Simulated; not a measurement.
The calculation used DFT PBE, scalar-relativistic, plane waves, PAW. Settings: cutoff 420 eV, Γ-centred meshes spaced at most about 0.3 Å⁻¹, and about 0.25 Å⁻¹ or finer for metals (2π included), Gaussian smearing. No spin polarisation.

Temperature and zero-point effects are left out.

Two forms of Ta5Cu were relaxed alike.

A.

```xyz
12
Lattice="3.3011 0.0000 0.0000 0.0000 3.3011 0.0000 0.0000 0.0000 19.0721" Properties=species:S:1:pos:R:3 pbc="T T T"
Ta    0.0000    1.6506    2.0729
Ta    1.6506    0.0000    3.6834
Ta    1.6506    0.0000   16.9992
Ta    0.0000    1.6506   15.3888
Ta    1.6506    0.0000   13.7447
Ta    0.0000    1.6506   12.0379
Ta    1.6506    0.0000   10.3683
Ta    1.6506    0.0000    7.0342
Ta    0.0000    1.6506    8.7038
Ta    0.0000    1.6506    5.3274
Cu    1.6506    0.0000    0.6261
Cu    0.0000    1.6506   18.4461
```

B.

```xyz
6
Lattice="3.3217 0.0000 0.0000 0.0000 3.3217 0.0000 0.0000 0.0000 9.3896" Properties=species:S:1:pos:R:3 pbc="T T T"
Ta    1.6609    1.6609    1.4582
Ta    0.0000    0.0000    3.0481
Ta    1.6609    1.6609    4.6948
Ta    1.6609    1.6609    7.9314
Ta    0.0000    0.0000    6.3415
Cu    0.0000    0.0000    0.0000
```

Question: Which would you expect to be lower, and how large is the difference?

Answer: A is lower, by 38 meV/atom. A has space group P4/nmm (No. 129), 17.3 Å³/atom and no gap on its mesh; B has Ta and Cu ordered on bcc sites, space group P4/mmm (No. 123), 17.3 Å³/atom and no gap. Counting all near atoms (those within 1.25 times the shortest distance at each site; a plus sign parts nearer from farther groups; a slash parts the counts of unlike sites), A has Ta 14/8+6/9+5, Cu 9+5 and B has Ta 14/8+6/9+5, Cu 8+6. In A, Ta on its first site has 5 Cu at 2.70–2.75 Å, 4 Ta at 2.84 Å and 5 Ta at 3.25–3.30 Å; around Ta on its second site lie 8 Ta at 2.84–2.86 Å, 1 Cu at 3.06 Å and 5 Ta at 3.30–3.35 Å; around Cu lie 4 Cu at 2.65 Å, 5 Ta at 2.70–2.75 Å, 1 Ta at 3.06 Å and 4 Cu at 3.30 Å; 3 more sites not described. In B, Ta on a site of symmetry 4mm has 4 Cu at 2.76 Å, 5 Ta at 2.84–2.92 Å and 5 Ta at 3.24–3.32 Å; Ta on a second site of symmetry 4mm has 8 Ta at 2.84–2.87 Å, 1 Cu at 3.05 Å and 5 Ta at 3.29–3.32 Å; Cu is surrounded by 8 Ta at 2.76 Å, 2 Ta at 3.05 Å and 4 Cu at 3.32 Å; 1 more site not described. Both come from invented guesses.

These runs have no spin–orbit coupling, which can matter for Ta. Cells relaxed within their symmetry can be saddle points.
